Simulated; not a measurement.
Method: DFT PBE, scalar-relativistic, plane waves, PAW. All cells share a 420 eV cutoff and Γ-centred k meshes spaced about 0.3 Å⁻¹ or finer (0.25 for metals, 2π included). No spin polarisation.

These are static total energies at zero pressure.

Compare these two cells of Ga₂AsSe₄, each relaxed at this level.

A.

Space group P-42m (No. 111). a = 5.513 Å, b = 5.513 Å, c = 6.481 Å, α = 90.00°, β = 90.00°, γ = 90.00°
| atom | site | symmetry | x | y | z |
| --- | --- | --- | --- | --- | --- |
| Ga | 2f | 222. | 0.0000 | 0.5000 | 0.5000 |
| As | 1a | -42m | 0.0000 | 0.0000 | 0.0000 |
| Se | 4n | ..m | 0.7344 | 0.7344 | 0.2644 |

B.

Space group I-4 (No. 82). a = 6.315 Å, b = 6.315 Å, c = 9.747 Å, α = 90.00°, β = 90.00°, γ = 90.00°
| atom | site | symmetry | x | y | z |
| --- | --- | --- | --- | --- | --- |
| Ga | 2d | -4.. | 0.5000 | 0.0000 | 0.2500 |
| Ga | 2b | -4.. | 0.5000 | 0.5000 | 0.0000 |
| As | 2a | -4.. | 0.0000 | 0.0000 | 0.0000 |
| Se | 8g | 1 | 0.2697 | 0.7446 | 0.1321 |

Question: Which is lower in energy, and by how much?

Answer: B is lower, by 25 meV/atom. A has space group P-42m (No. 111), 28.1 Å³/atom and no gap on its mesh; B has space group I-4 (No. 82), 27.8 Å³/atom and no gap. In A, Ga has 4 Se at 2.48 Å; As is surrounded by 4 Se at 2.69 Å; Se is surrounded by 2 Ga at 2.48 Å and 1 As at 2.69 Å. In B, Ga on its first site has 4 Se at 2.46 Å; around As lie 4 Se at 2.68 Å; Se has 2 Ga at 2.46–2.48 Å and 1 As at 2.68 Å; 1 more site not described. Both come from trial cells of a structure search, whose lowest cell (P-3m1, 27.7 Å³/atom) lies 99 meV/atom below the lower of the two.

For metals, differences of a few meV/atom aren't resolved. In P-42m, I-4 an odd number of electrons in the primitive cell allows no gap without spin; a larger cell or a magnetic state could open one. With atoms moved at random, B came back. A had no clear such test and can be a saddle point. Some structure types and database cells were kept out of the candidates from the start, so a known form may be missing.

Run times: 3 of the runs behind this (PBE cell relaxation; inputs of 7 to 14 atoms) took 58 s to 8.9 min of wall time each, on 1 to 4 threads of Intel Xeon Platinum 8375C (Ice Lake). Launch command of the longest: `dft run input.yaml --threads 1 --pin off --max-ram 2560MiB --backend cpu --events-out ev --progress --plain --runs-dir out`. The hosts were shared with other jobs. The program was a development build.
